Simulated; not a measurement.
An input:

```yaml
crystal:
  lattice:
    - [4.3661152503, 0.0, 0.0]
    - [-2.1830576252, 3.7811667226, 0.0]
    - [0.0, 0.0, 2.4997841868]
  atoms:
    - { symbol: Si, position: [1.0, 0.0, 0.0] }
    - { symbol: Si, position: [0.3333333333, 0.6666666667, 0.5] }
    - { symbol: Si, position: [0.6666666667, 0.3333333333, 0.5] }
hamiltonian:
  xc: revpbe
  pseudopotentials:
    kind: paw
    paw:
      Si: "pseudopotentials/Si.paw"
basis:
  ecutwfc: 420
  fft_grid_basis: typed
kpoints:
  mp_grid: { grid: [9, 9, 14], shift: [0, 0, 0] }
magnetization:
  spin_polarized: false
scf:
  occupations: { method: fermi_dirac, width: 0.1 }
  lower_state_search: "off"
output:
  stress: true
  write_density: true
  write_potential: true
  elf: true
  volumetric_format: npy
```

Terminal output

```
Engine: dft, x86_64-unknown-linux-gnu
Pseudopotentials: kind: paw
Pseudopotential: Si, paw, valence charge 4, recommended cutoff 420 eV (normal) 
Functional definition: revPBE
  parameter kappa = 1.245
  parameter beta = 0.06672455060314922
  exchange = pbe_x(kappa = kappa, mu = beta*pi^2/3)
  correlation = pbe_c(beta = beta)
Crystal: 3 atoms, lattice volume = 41.269 Å³
Basis set: ecut = 420 eV, 819 PW (Γ)
Bands: 10, of which v1, the nominal top of the filled ones, is band 6 counted from 1 (5 counted from 0)
Symmetry: 24 space group operations
Space group: P6/mmm (ITA 191), of the structure as read, at distance tolerance 3.5e-5 Å
k-points: 96 of 1134
Non-local potential: Si, projectors of the file, l = 0: 2, l = 1: 2, l = 2: 2
PAW form: soft (Blöchl's): semilocal exchange-correlation on the pseudo side does not see the compensation charge
PAW frozen core: Si, regenerated for the run's functional, and the local potential with it (the file was generated under x = pbe(κ = 0.804, μ = 0.2195149727645171), c = pbe(β = 0.06672455060314922))
PAW one-centre angular grid: Si, 110 points (default); XC on 64 Gauss nodes
Initial density: superposition of atomic densities (neutral atoms: chi_scale 0, normalization atom), corrected by the library's trained network
Initial wavefunctions: pseudopotential atomic-orbital guess
Functional: x = revpbe(κ = 1.245, μ = 0.2195149727645171), c = pbe(β = 0.06672455060314922)
SCF iter   1: F=—  HF=-1912.467516 eV  |F-HF|=—  |Δ(HF+E_count)|=         —  Δρ=3.19e-3  dr2=3.78e-3  ethr=1.77e-3  ⟨swp⟩=5.2  Hψ=6734  notcnv=0
SCF iter   2: F=—  HF=-1912.467474 eV  |F-HF|=—  |Δ(HF+E_count)|=   4.17e-5  Δρ=1.89e-3  dr2=1.24e-3  ethr=3.15e-5  ⟨swp⟩=1.2  Hψ=1796  notcnv=0
SCF iter   3: F=—  HF=-1912.467362 eV  |F-HF|=—  |Δ(HF+E_count)|=   1.13e-4  Δρ=2.56e-4  dr2=8.09e-5  ethr=1.03e-5  ⟨swp⟩=2.0  Hψ=1544  notcnv=0
SCF iter   4: F=—  HF=-1912.467336 eV  |F-HF|=—  |Δ(HF+E_count)|=   2.63e-5  Δρ=5.71e-5  dr2=4.43e-7  ethr=6.74e-7  ⟨swp⟩=2.4  Hψ=1458  notcnv=0
iter 5 did not close the SCF: its close was put off for the readings that it lacked (scf_convergence_deferred on its scf_iter line)
SCF iter   5: F=-1912.467336 eV  HF=-1912.467336 eV  |F-HF|=7.48e-9  |Δ(HF+E_count)|=   6.90e-7  Δρ=6.70e-6  dr2=2.75e-8  ethr=3.69e-9  ⟨swp⟩=2.1  Hψ=1555  notcnv=0
SCF iter   6: F=-1912.467336 eV  HF=-1912.467336 eV  |F-HF|=3.92e-10  |Δ(HF+E_count)|=   4.42e-9  Δρ=1.28e-6  dr2=2.90e-10  ethr=2.29e-10  ⟨swp⟩=5.0  Hψ=5125  notcnv=0
SCF 1 converged in 6 iterations: F = -1912.467336 eV  dr2 = 2.90e-10
SCF converged after 6 iterations
Free energy (F): -1912.467336 eV
Harris-Foulkes:  -1912.467336 eV  (|F-HF|=3.92e-10)
Internal energy: -1912.429040 eV  (E = F + TS)
E sigma→0 (E₀):  -1912.448188 eV
Entropy (-TS):   -0.038296 eV (-12.765 meV/atom)
Fermi energy:    11.407667 eV
--- Per-component energies (eV) ---
  E_band       = 66.987843
  E_kinetic    = 126.650812
  E_local      = 12.849402  (includes V_loc(G=0)·N_el)
  E_nonlocal   = 75.427558
  E_hartree    = 1.294876
  E_xc         = -169.627539
  E_vxc        = -145.203923  (∫ρ·V_xc dr)
  E_paw        = -1543.119943  (= ΣΔE_a)
  E_vpaw       = -5.325762  (= ΣTr[D̂ρ^β])
  E_aug_tail   = 0.000021  (compensation charges beyond the density's cutoff)
  E_ewald      = -415.847330
  E_core_change = -0.056896  (= ΣΔE_core)
  E_smearing   = -0.038296  (= −TS)
  E_closure    = 0.000000  (closes the sum)
  Σ components = -1912.467336   (vs F -1912.467336, Δ=0.00e0)
--- Stress (GPa, compression-positive) ---
        7.539560       0.000000       0.000000
        0.000000       7.539560       0.000000
        0.000000       0.000000      12.430140
  P = ⅓ Tr σ = 9.1698 GPa (91.698 kbar)
--- Band table (eV; the first three rows and the last of 96) ---
  k-point 0: bands = ["-3.4395", "6.0286", "6.2187", "6.6516", "6.6516", "6.7172", "6.7172", "18.0195", "19.1846", "22.8849"]
  k-point 1: bands = ["-3.3209", "6.1425", "6.3320", "6.7604", "6.7604", "6.8302", "6.8302", "15.6914", "21.4585", "22.6241"]
  k-point 2: bands = ["-2.9656", "6.4823", "6.6701", "7.0858", "7.0858", "7.1690", "7.1690", "13.0155", "20.4257", "21.6022"]
  k-point 95: bands = ["5.0138", "5.3082", "5.3082", "5.8680", "5.8680", "6.0806", "13.1397", "14.7079", "14.7079", "15.7205"]
```

Timing: the revPBE equation of state behind this (3 atoms in its input) needed 1.4 s of wall time on 2 threads (processor not recorded). The program was a development build.
